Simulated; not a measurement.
## All-electron card of CuI

```yaml
crystal:
  lattice:
    - [4.28813, 0.00000, 0.00000]
    - [-2.14406, 3.71363, 0.00000]
    - [0.00000, 0.00000, 7.05648]
  atoms:
    - { symbol: Cu, position: [0.33333, 0.66667, 0.00156] }
    - { symbol: Cu, position: [0.66667, 0.33333, 0.50156] }
    - { symbol: I, position: [0.33333, 0.66667, 0.37444] }
    - { symbol: I, position: [0.66667, 0.33333, 0.87444] }
```

Atom numbers follow the list: Cu1, Cu2, I3, I4.

The structure comes from a relaxation in the same program, started in the wurtzite type, and has space group P6_3mc. Whether it is a known phase or the ground state wasn't checked.

No spin–orbit coupling, which matters for the heavy atoms here.

Methods: DFT, PBE, all-electron LAPW, scalar-relativistic; DFT, PBE, PAW with the program's default frozen-core files, scalar-relativistic; DFT, PBE, all-electron PAW with datasets made for the crystal, scalar-relativistic.

For LAPW: a Γ-centred 10×10×6 k mesh, Fermi–Dirac smearing of 0.08 eV, basis error target 1 meV/atom, no spin polarisation. PAW takes a cutoff of 420 eV at this cell. The crystal-made all-electron datasets (AE datasets) take a cutoff of 220 eV at this cell. The runs share mesh, smearing and spin set-up. Values come from LAPW unless marked.

Spin–orbit coupling is left out, which moves gradients at and beside heavy atoms by some per cent and at worst by a factor of two.

- Field gradients Vzz (crystal-made datasets): Cu1 -0.05 (η = 0.00), I3 1.21 (η = 0.00) in 10²¹ V/m²
- Volume per atom: 28.09 Å³
- Pressure at this cell: 0.01 GPa

**Question.** Give the computed value. Löwdin charges (with 0.35 e of the cell spilling out of the atomic basis, so their sizes and signs hang on that basis).

**Answer.** Cu1 0.45, I3 -0.28 e.

**Question.** Give the computed value. Band gap.

**Answer.** 1.14 eV, direct at Γ.

**Question.** Bader charges (from the PAW run): what does the calculation give?

**Answer.** Cu1 +0.32, I3 -0.32 e.

Timing: 3 timed runs behind this (inputs of 4 atoms) took 85 s to 4.7 min of wall time each, on one thread (processor not recorded). The program was a development build.
